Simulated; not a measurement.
CdCl2 (CdCl2 type), relaxed with r2SCAN+rVV10, was run in a plane-wave code under altered settings. All numbers are computed, without spin polarisation but where a row says otherwise.

```xyz
3
Lattice="1.9161 1.1062 5.8236 -1.9161 1.1062 5.8236 0.0000 -2.2125 5.8236" Properties=species:S:1:pos:R:3 pbc="T T T"
Cd    0.0000    0.0000    0.0000
Cl    0.0000    0.0000    4.3877
Cl    0.0000    0.0000   13.0832
```

The base run's other keys:
```yaml
kpoints:
  mp_grid: { grid: [6, 6, 6] }
hamiltonian:
  xc: pbesol
scf:
  occupations: { method: fixed }
  n_extra_bands: 4
```

It takes 6 iterations with 1453 plane waves at 420 eV and 32 k points, and leaves a mean stress of -0.39 GPa. The gap over this mesh is 3.373 eV. It ran on 4 threads of Arm Neoverse N1, on a shared host.

Outcomes, with energy and stress as changes against the base:
```tsv
setting	outcome	ΔF (meV/atom)	Δ mean stress (GPa)	gap on the mesh (eV)	iterations	wall time
scf.occupations: fermi_dirac 0.5	converged	-6.8	+0.22	3.379	7	2 s
scf.occupations: gaussian 0.001	converged	0.0	0.00	3.373	7	1.9 s
scf.occupations: fermi_dirac 0.05	converged	0.0	0.00	3.373	7	1.9 s
scf.occupations: cold 0.5	converged	0.0	0.00	3.373	7	1.9 s
scf.occupations: cold 0.001	converged	0.0	0.00	3.373	7	1.9 s
hamiltonian.xc: r2scan (cutoff then 500 eV)	converged	–	+1.28	4.165	6	3.7 s
scf.mixing.preconditioner: resta	converged	0.0	0.00	3.373	6	1.4 s
scf.mixing.ndim: 30	converged	0.0	0.00	3.373	6	1.3 s
basis.ecutwfc: 600	converged	-0.7	0.00	3.373	6	2.2 s
basis.ecutwfc: 900	converged	-0.8	0.00	3.373	6	3.6 s
kpoints.mp_grid.shift: [0.5, 0.5, 0.5]	converged	0.0	0.00	3.492	6	1.4 s
scf.occupations: gaussian 0.5	converged	0.0	0.00	3.373	7	1.5 s
basis.ecutwfc: 250	converged, warned	+566	+0.47	3.377	7	1.1 s
scf.convergence.dr2_threshold: 0.01	converged, warned	0.0	0.0	3.373	6	1.8 s
```
A dash marks a value that wasn't obtained or can't be compared. Stress is positive in compression. The base took 1.7 s.

- scf.occupations: fermi_dirac 0.5. The free energy moves by -6.8 meV an atom, the mean stress by +0.22 GPa and the gap on the mesh by +0.006 eV (to 3.379). The term −TS is -40 meV an atom. A width of 0.5 eV moves electrons across a gap of 3.37 eV: this is no longer the ground state.
- hamiltonian.xc: r2scan. The cutoff follows the functional, from 420 to 500 eV. The mean stress moves by +1.28 GPa and the gap on the mesh by +0.792 eV (to 4.165). It's another functional on the same cell, so totals aren't comparable.
- kpoints.mp_grid.shift: [0.5, 0.5, 0.5]. The free energy moves by 0.0 meV an atom, the mean stress by 0.00 GPa and the gap on the mesh by +0.119 eV (to 3.492). The gap changes mostly because other points are sampled; a mesh that misses a band edge overestimates it.
- basis.ecutwfc: 250. 645 plane waves in place of 1453. The free energy moves by +566 meV an atom, the mean stress by +0.47 GPa and the gap on the mesh by +0.004 eV (to 3.377). The basis is too small: these are errors of the cutoff. Warned: cutoff below recommended.
- scf.convergence.dr2_threshold: 0.01. It converges in 6 iterations, as the base does. Even so loose a threshold leaves the results unchanged here, which can't be counted on. Warned: force scf threshold loose, stress scf threshold loose.

Within 1 meV an atom, 0.1 GPa and 0.005 eV of the base stay: scf.occupations: gaussian 0.001; scf.occupations: fermi_dirac 0.05; scf.occupations: cold 0.5; scf.occupations: cold 0.001; scf.mixing.preconditioner: resta; scf.mixing.ndim: 30; basis.ecutwfc: 600; basis.ecutwfc: 900; scf.occupations: gaussian 0.5; scf.convergence.dr2_threshold: 0.01.

The runs are scalar-relativistic, without spin-orbit coupling.
